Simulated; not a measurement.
The calculation used DFT PBE, scalar-relativistic, plane waves, PAW. All cells share a 420 eV cutoff and Γ-centred k meshes spaced at most about 0.3 Å⁻¹ (about 0.25 or finer for metals, 2π included). No spin polarisation.

All energies are static (0 K, no zero-point motion).

Two forms of Zr2Ti3N5 were relaxed alike.

A.

```cif
data_structure
_symmetry_space_group_name_H-M 'I4/mmm'
_symmetry_Int_Tables_number 139
_cell_length_a 3.1274
_cell_length_b 3.1274
_cell_length_c 21.9545
_cell_angle_alpha 90.000
_cell_angle_beta 90.000
_cell_angle_gamma 90.000
_cell_volume 214.73
loop_
_atom_site_label
_atom_site_type_symbol
_atom_site_symmetry_multiplicity
_atom_site_Wyckoff_symbol
_atom_site_fract_x
_atom_site_fract_y
_atom_site_fract_z
_atom_site_occupancy
Zr1 Zr 4 e 0.00000 0.00000 0.19531 1
Ti1 Ti 2 a 0.00000 0.00000 0.00000 1
Ti2 Ti 4 e 0.50000 0.50000 0.09379 1
N1 N 4 e 0.00000 0.00000 0.09499 1
N2 N 4 e 0.50000 0.50000 0.19620 1
N3 N 2 b 0.50000 0.50000 0.00000 1
```

B.

```cif
data_structure
_symmetry_space_group_name_H-M 'R-3m:H'
_symmetry_Int_Tables_number 166
_cell_length_a 3.1121
_cell_length_b 3.1121
_cell_length_c 37.9545
_cell_angle_alpha 90.000
_cell_angle_beta 90.000
_cell_angle_gamma 120.000
_cell_volume 318.34
loop_
_atom_site_label
_atom_site_type_symbol
_atom_site_symmetry_multiplicity
_atom_site_Wyckoff_symbol
_atom_site_fract_x
_atom_site_fract_y
_atom_site_fract_z
_atom_site_occupancy
Zr1 Zr 6 c 0.66667 0.33333 0.93249 1
Ti1 Ti 6 c 0.33333 0.66667 0.86470 1
Ti2 Ti 3 a 0.00000 0.00000 0.00000 1
N1 N 6 c 0.33333 0.66667 0.96852 1
N2 N 6 c 0.00000 0.00000 0.89633 1
N3 N 3 b 0.66667 0.33333 0.83333 1
```

Task: Which would you expect to be lower, and how large is the difference?

Result: B is lower, by 13 meV/atom. A has Zr and Ti ordered on rock salt sites, space group I4/mmm (No. 139), 10.7 Å³/atom and no gap on its mesh; B has Zr and Ti ordered on rock salt sites, space group R-3m (No. 166), 10.6 Å³/atom and no gap. Counting N atoms around Ti and Zr (those within 1.25 times the shortest such distance or 1.15 times the sum of covalent radii, 1.27 where that leaves under three), A and B both have Zr 6, Ti 6. Both come from invented guesses.

The k mesh leaves some 4 meV/atom of noise in the energy of each metallic cell. A magnetic state wasn't ruled out in cells without spin, among them I4/mmm. Cells relaxed within their symmetry can be saddle points.
